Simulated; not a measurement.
The calculation used DFT PBE, scalar-relativistic, plane waves, PAW. Settings: cutoff 420 eV, Γ-centred meshes spaced at most about 0.3 Å⁻¹, and about 0.25 Å⁻¹ or finer for metals (2π included), Gaussian smearing. No spin polarisation.

Each guess is relaxed in cell and atoms at zero pressure, on a coarse mesh first where it starts far from rest and then on a converged one. The steps can't lower the symmetry of the start, but it can rise. Energies are static (0 K, no zero-point motion).

Two unrelaxed guesses for Al7Tl:

A.

```
CELL_PARAMETERS angstrom
5.40055 0.00000 0.00000
0.00000 5.40055 0.00000
0.00000 0.00000 5.40055
ATOMIC_POSITIONS crystal
Al 0.50000 0.00000 0.00000
Al 0.00000 0.50000 0.00000
Al 0.00000 0.00000 0.50000
Al 0.00000 0.50000 0.50000
Al 0.50000 0.00000 0.50000
Al 0.50000 0.50000 0.00000
Al 0.50000 0.50000 0.50000
Tl 0.00000 0.00000 0.00000
```

B.

```
CELL_PARAMETERS angstrom
0.00000 4.08575 4.08575
4.08575 0.00000 4.08575
4.08575 4.08575 0.00000
ATOMIC_POSITIONS crystal
Al 0.50000 0.00000 0.00000
Al 0.00000 0.50000 0.50000
Al 0.00000 0.50000 0.00000
Al 0.50000 0.00000 0.50000
Al 0.00000 0.00000 0.50000
Al 0.50000 0.50000 0.00000
Al 0.50000 0.50000 0.50000
Tl 0.00000 0.00000 0.00000
```

Problem. Which guess leads to the lower structure, and by how much?

Solution. B ends lower, by 229 meV/atom. A: Pm-3m at 19.7 Å³/atom → Pm-3m at 21.5 Å³/atom; B: Fm-3m at 17.1 Å³/atom → Fm-3m at 18.4 Å³/atom. Counting all near atoms (those within 1.25 times the shortest distance at each site), the end of A has Al 6, Tl 6 and the end of B has Al 12, Tl 12. End of A. Conventional cell: a = 5.562 Å. Al on a site of symmetry 4/mmm is surrounded by 2 Tl at 2.78 Å and 4 Al at 2.78 Å; Al on a second site of symmetry 4/mmm has 6 Al at 2.78 Å; around Tl lie 6 Al at 2.78 Å; 1 more site not described. End of B. Conventional cell: a = 8.380 Å. Al on a site of symmetry mmm is surrounded by 10 Al at 2.96 Å and 2 Tl at 2.96 Å; around Al on a site of symmetry m-3m lie 12 Al at 2.96 Å; Tl is surrounded by 12 Al at 2.96 Å.

Ends held by symmetry can be saddle points. Even the lowest of the cells shown lies +0.18 eV/atom against the elements. These runs have no spin–orbit coupling, which can matter for Tl. Some candidate types were left out of the draw beforehand, so a known form may be missing.
